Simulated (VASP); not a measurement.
# FeGe: Mössbauer parameters

FeGe, P2_13 (no. 198), 8 atoms in the cell. TPSS, Moessbauer parameters; PAW potentials Ge_d, Fe_sv (PBE set).

## Input

INCAR:
```
METAGGA  = TPSS           # meta-GGA
LMIXTAU  = T            
PREC     = Accurate       # precision mode
ENCUT    = 550            # plane-wave cutoff, eV
EDIFF    = 1E-7           # SCF threshold, eV
LREAL    = F              # projectors in reciprocal space
LASPH    = T              # aspherical terms in the spheres
ALGO     = Normal         # electronic algorithm
NELM     = 120            # most SCF steps
LWAVE    = F              # write WAVECAR
LCHARG   = F              # write CHGCAR
ISMEAR   = 0              # smearing method
SIGMA    = 0.02           # smearing width, eV
ISPIN    = 2              # spin polarisation
MAGMOM   = 0 0 0 0 3 3 3 3 # initial moments
LORBIT   = 11             # projections on sites
LMAXMIX  = 4              # l up to which the mixer works
KPAR     = 4            
LEFG     = T            
QUAD_EFG = -196 160     
LHYPERFINE= T            
NGYROMAG = -1.4897 1.3789
```

KPOINTS:
```
k-points
0
Gamma
  5 5 5
```

POSCAR:
```
FeGe
1.0
    4.6890000000      0.0000000000      0.0000000000
    0.0000000000      4.6890000000      0.0000000000
    0.0000000000      0.0000000000      4.6890000000
Ge Fe
4 4
Direct
    0.1580000000      0.3420000000      0.6580000000
    0.3420000000      0.6580000000      0.1580000000
    0.6580000000      0.1580000000      0.3420000000
    0.8420000000      0.8420000000      0.8420000000
    0.8650000000      0.6350000000      0.3650000000
    0.6350000000      0.3650000000      0.8650000000
    0.3650000000      0.8650000000      0.6350000000
    0.1350000000      0.1350000000      0.1350000000
```

Commands:
```
cat potpaw_PBE.64/Ge_d/POTCAR potpaw_PBE.64/Fe_sv/POTCAR > POTCAR
mpirun -np 4 vasp_std > vasp.out
```

## Result

Resonant nuclei:

| Atoms | Quadrupole splitting (mm/s) | Contact field (T) |
|---|---|---|
| Fe1, Fe2, Fe3, Fe4 | -0.10 | -15.9 |

Isotopes: Ge-73, Fe-57, excited state.

Limits: The run is of a ferromagnetic state; the crystal's own order may differ; these potentials hold the 3s shell of Fe in the valence; contact fields depend strongly on where it sits.

VASP 6.6.1 took 216 s on 4 cores (Intel Xeon 6975P-C (Granite Rapids)), a shared host.
